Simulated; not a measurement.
AlCu, 2 atoms in the cell. Symmetry: F-43m, No. 216, cubic system. The conventional cell has a = 4.514 Å, b = 4.514 Å, c = 4.514 Å, α = 90.00°, β = 90.00°, γ = 90.00°. Al (site symmetry -43m) has 4 Cu at 1.95 Å as nearest neighbours. Around Cu (site symmetry -43m) lie 4 Al at 1.95 Å. The cell was built by a generator and needn't be a form met in nature.

| Quantity | Value |
| --- | --- |
| Program | unnamed code |
| Task | relaxation of cell and atoms |
| Functional | HSE03 |
| Potentials or basis | built-in PAW |
| Cutoff | 420 eV (not typed: the program's choice for these potentials) |
| k mesh | 5 × 5 × 5 |
| Occupations | fermi-dirac, width 0.05 eV |
| Spin | no spin polarisation |

Potentials or basis: built-in PAW.

Launch:

```console
$ dft run input.yaml --threads 2 --pin off --max-ram 5632MiB --backend cpu --events-out ev --progress --plain --runs-dir out
```

Hardware: 2 threads of Arm Neoverse V1, on a shared host.

Task: Estimate the wall time of this run.

Result: Wall time 120 s on 2 threads of Arm Neoverse V1, on a shared host, peak memory 0.86 GiB. Counts: scf iterations 241, plane waves 869, k points 10, bands 15, ion steps 13.
